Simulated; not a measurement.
# Wurtzite alloy of CdS and CdSe (24 of 48 S sites exchanged), 96 atoms

PAW, plane waves. PBEsol relaxation of cell lengths and atoms (angles held) at the single k point (¼, ¼, ¼) without its symmetry partners; single points on the relaxed atoms at the single k point (¼, ¼, ¼) without its symmetry partners, onto which points of the small cell's zone fold. Arrangement: random. No spin–orbit coupling unless named.

Relaxed structure:

```yaml
crystal:
  lattice:
    - [12.63157, 0.00000, 0.00000]
    - [0.00000, 14.58921, 0.00000]
    - [0.00000, 0.00000, 13.72960]
  atoms:
    - { symbol: Cd, position: [0.16530, 0.07726, 0.25397] }
    - { symbol: Cd, position: [0.15869, 0.08698, 0.75489] }
    - { symbol: Cd, position: [0.99527, 0.33574, 0.25837] }
    - { symbol: Cd, position: [0.99882, 0.33193, 0.74287] }
    - { symbol: Cd, position: [0.50675, 0.08599, 0.24431] }
    - { symbol: Cd, position: [0.49965, 0.08630, 0.74824] }
    - { symbol: Cd, position: [0.33285, 0.33240, 0.25777] }
    - { symbol: Cd, position: [0.32604, 0.33838, 0.75137] }
    - { symbol: Cd, position: [0.17115, 0.58702, 0.25498] }
    - { symbol: Cd, position: [0.15905, 0.57963, 0.74511] }
    - { symbol: Cd, position: [0.00404, 0.83748, 0.25022] }
    - { symbol: Cd, position: [0.99384, 0.82734, 0.75032] }
    - { symbol: Cd, position: [0.82782, 0.08577, 0.25701] }
    - { symbol: Cd, position: [0.84035, 0.08041, 0.75176] }
    - { symbol: Cd, position: [0.67066, 0.33133, 0.25251] }
    - { symbol: Cd, position: [0.67468, 0.33613, 0.75704] }
    - { symbol: Cd, position: [0.49800, 0.58744, 0.24298] }
    - { symbol: Cd, position: [0.50151, 0.58431, 0.74979] }
    - { symbol: Cd, position: [0.32678, 0.83321, 0.24371] }
    - { symbol: Cd, position: [0.33255, 0.83349, 0.75726] }
    - { symbol: Cd, position: [0.82944, 0.57932, 0.25370] }
    - { symbol: Cd, position: [0.83843, 0.57812, 0.74683] }
    - { symbol: Cd, position: [0.66895, 0.82690, 0.25347] }
    - { symbol: Cd, position: [0.67315, 0.83606, 0.74717] }
    - { symbol: Cd, position: [0.99884, 0.16701, 0.50014] }
    - { symbol: Cd, position: [0.99961, 0.16171, 0.99964] }
    - { symbol: Cd, position: [0.32765, 0.16821, 0.49533] }
    - { symbol: Cd, position: [0.32505, 0.17001, 0.99569] }
    - { symbol: Cd, position: [0.16538, 0.41535, 0.49921] }
    - { symbol: Cd, position: [0.16901, 0.41497, 0.00067] }
    - { symbol: Cd, position: [0.99933, 0.66150, 0.50004] }
    - { symbol: Cd, position: [0.99897, 0.67284, 0.99995] }
    - { symbol: Cd, position: [0.67221, 0.17081, 0.49822] }
    - { symbol: Cd, position: [0.67455, 0.16768, 0.00145] }
    - { symbol: Cd, position: [0.50162, 0.41079, 0.49629] }
    - { symbol: Cd, position: [0.49919, 0.40809, 0.99574] }
    - { symbol: Cd, position: [0.32776, 0.66386, 0.49745] }
    - { symbol: Cd, position: [0.33173, 0.67098, 0.00273] }
    - { symbol: Cd, position: [0.16611, 0.92336, 0.50252] }
    - { symbol: Cd, position: [0.16436, 0.91731, 0.99748] }
    - { symbol: Cd, position: [0.83229, 0.41624, 0.50066] }
    - { symbol: Cd, position: [0.83152, 0.41283, 0.00827] }
    - { symbol: Cd, position: [0.67207, 0.66719, 0.49354] }
    - { symbol: Cd, position: [0.66818, 0.66590, 0.00689] }
    - { symbol: Cd, position: [0.50450, 0.91346, 0.49437] }
    - { symbol: Cd, position: [0.49559, 0.91627, 0.99693] }
    - { symbol: Cd, position: [0.82911, 0.92029, 0.50268] }
    - { symbol: Cd, position: [0.83832, 0.92005, 0.99666] }
    - { symbol: Se, position: [0.99842, 0.16703, 0.19113] }
    - { symbol: Se, position: [0.33142, 0.16554, 0.18749] }
    - { symbol: Se, position: [0.32792, 0.16891, 0.68720] }
    - { symbol: Se, position: [0.16540, 0.41762, 0.19187] }
    - { symbol: Se, position: [0.99859, 0.66703, 0.19092] }
    - { symbol: Se, position: [0.67242, 0.16805, 0.68920] }
    - { symbol: Se, position: [0.50082, 0.41497, 0.18752] }
    - { symbol: Se, position: [0.50202, 0.41423, 0.68852] }
    - { symbol: Se, position: [0.32995, 0.66603, 0.68820] }
    - { symbol: Se, position: [0.16282, 0.91726, 0.69295] }
    - { symbol: Se, position: [0.67131, 0.66658, 0.68459] }
    - { symbol: Se, position: [0.50158, 0.91419, 0.18799] }
    - { symbol: Se, position: [0.50017, 0.91643, 0.68640] }
    - { symbol: Se, position: [0.83256, 0.91860, 0.18797] }
    - { symbol: Se, position: [0.99926, 0.33087, 0.93528] }
    - { symbol: Se, position: [0.50166, 0.08563, 0.43616] }
    - { symbol: Se, position: [0.49987, 0.08740, 0.93953] }
    - { symbol: Se, position: [0.16539, 0.58414, 0.93634] }
    - { symbol: Se, position: [0.99874, 0.83336, 0.44107] }
    - { symbol: Se, position: [0.49995, 0.58186, 0.43463] }
    - { symbol: Se, position: [0.49921, 0.58155, 0.94132] }
    - { symbol: Se, position: [0.33018, 0.83371, 0.43487] }
    - { symbol: Se, position: [0.83415, 0.58042, 0.93850] }
    - { symbol: Se, position: [0.66806, 0.83342, 0.93795] }
    - { symbol: S, position: [0.99851, 0.16710, 0.68570] }
    - { symbol: S, position: [0.16240, 0.41613, 0.68461] }
    - { symbol: S, position: [0.99784, 0.66492, 0.68539] }
    - { symbol: S, position: [0.67028, 0.16922, 0.18691] }
    - { symbol: S, position: [0.33184, 0.66838, 0.18746] }
    - { symbol: S, position: [0.16533, 0.91719, 0.18329] }
    - { symbol: S, position: [0.83267, 0.41577, 0.19256] }
    - { symbol: S, position: [0.83503, 0.41535, 0.68556] }
    - { symbol: S, position: [0.66822, 0.66424, 0.19129] }
    - { symbol: S, position: [0.83651, 0.91777, 0.68776] }
    - { symbol: S, position: [0.16295, 0.08544, 0.43821] }
    - { symbol: S, position: [0.16402, 0.08199, 0.93890] }
    - { symbol: S, position: [0.99825, 0.33305, 0.44298] }
    - { symbol: S, position: [0.33138, 0.33400, 0.44134] }
    - { symbol: S, position: [0.33072, 0.33351, 0.93580] }
    - { symbol: S, position: [0.16406, 0.58006, 0.43960] }
    - { symbol: S, position: [0.00012, 0.83523, 0.93575] }
    - { symbol: S, position: [0.83401, 0.08428, 0.44106] }
    - { symbol: S, position: [0.83520, 0.08336, 0.93644] }
    - { symbol: S, position: [0.66966, 0.33385, 0.43703] }
    - { symbol: S, position: [0.66936, 0.33197, 0.94125] }
    - { symbol: S, position: [0.32999, 0.83460, 0.94143] }
    - { symbol: S, position: [0.83488, 0.57998, 0.43833] }
    - { symbol: S, position: [0.67047, 0.83276, 0.43795] }
```

(1) What are the mean bond lengths by pair (pairs within 1.2 times the sum of covalent radii, less contacts 15 % beyond the pair's median; cation–cation pairs of compounds aside; long ionic contacts are cut short by that bound)?

(2) What gap lies between the top filled and the lowest empty level in the single points?

Answers

(1) Cd–S 2.532 ± 0.007 Å (standard deviation, 96 bonds); Cd–Se 2.625 ± 0.007 Å (standard deviation, 96 bonds).

(2) r²SCAN 2.25 eV (17 s on NVIDIA GB300). Away from Γ this isn't the crystal's band gap.
